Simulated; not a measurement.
# WTeSe: the cost of one run

Method: DFT PBE+U (U_eff = 8 eV on W d), plane waves, PAW, no spin–orbit coupling unless a run says so.

## Step 1: The starting structure

The structure is trigonal, space group P3m1 (No. 156). The conventional cell has a = 3.437 Å, b = 3.437 Å, c = 24.474 Å, α = 90.00°, β = 90.00°, γ = 120.00°. Around Se (site symmetry 3m) lie 3 W at 2.58 Å. Te (site symmetry 3m) has 3 W at 2.72 Å as nearest neighbours. W (site symmetry 3m) has 6 Se at 2.58 Å as nearest neighbours. W (site symmetry 3m) has 6 Te at 2.72 Å as nearest neighbours.

As a file:

```cif
data_structure
_symmetry_space_group_name_H-M 'P 1'
_symmetry_Int_Tables_number 1
_cell_length_a 3.4371
_cell_length_b 3.4371
_cell_length_c 24.4741
_cell_angle_alpha 90.000
_cell_angle_beta 90.000
_cell_angle_gamma 120.000
_cell_volume 250.39
loop_
_atom_site_label
_atom_site_type_symbol
_atom_site_fract_x
_atom_site_fract_y
_atom_site_fract_z
_atom_site_occupancy
Se1 Se 0.66667 0.33333 0.08328 1
Se2 Se 0.66667 0.33333 0.21765 1
Te1 Te 0.33333 0.66667 0.52770 1
Te2 Te 0.33333 0.66667 0.37512 1
W1 W 0.33333 0.66667 0.15043 1
W2 W 0.66667 0.33333 0.45142 1
```

Magnetic order typed: opposed in the cell.

## Step 2: From atoms, symmetry kept, no search

The input, input.yaml:

```yaml
crystal:
  lattice:
    - [3.43710464, 0.0, 0.0]
    - [-1.71855232, 2.97661993, 0.0]
    - [0.0, 0.0, 24.47412973]
  atoms:
    - { symbol: Se, position: [0.6666666667, 0.3333333333, 0.083281] }
    - { symbol: Se, position: [0.6666666667, 0.3333333333, 0.217649] }
    - { symbol: Te, position: [0.3333333333, 0.6666666667, 0.527705] }
    - { symbol: Te, position: [0.3333333333, 0.6666666667, 0.375117] }
    - { symbol: W, position: [0.3333333333, 0.6666666667, 0.150433], spin: 2.0 }
    - { symbol: W, position: [0.6666666667, 0.3333333333, 0.451419], spin: -2.0 }
basis:
  ecutwfc: 420
  ecutrho_ratio: 4
kpoints:
  mp_grid: { grid: [6, 6, 1] }
hamiltonian:
  xc: pbe
  hubbard:
    sites: [{ site: 4, l: d, u_eff: 8.0 }, { site: 5, l: d, u_eff: 8.0 }]
scf:
  occupations: { method: gaussian, width: 0.05 }
  lower_state_search: "off"
  max_iter: 150
output:
  forces: true
  stress: true
  eigenvalues: true
  populations: true
  hubbard: { sites: [{ site: 4, l: d }, { site: 5, l: d }] }
magnetization:
  spin_polarized: true
```

Launch:

```sh
dft run input.yaml --threads 4 --pin off --max-ram 6144MiB --backend cpu --events-out ev --progress --plain --runs-dir out
```

What time and memory should one allow on 4 threads of Intel Xeon Platinum 8488C (Sapphire Rapids), shared host?

About 10 s, with a peak of 0.93 GiB.
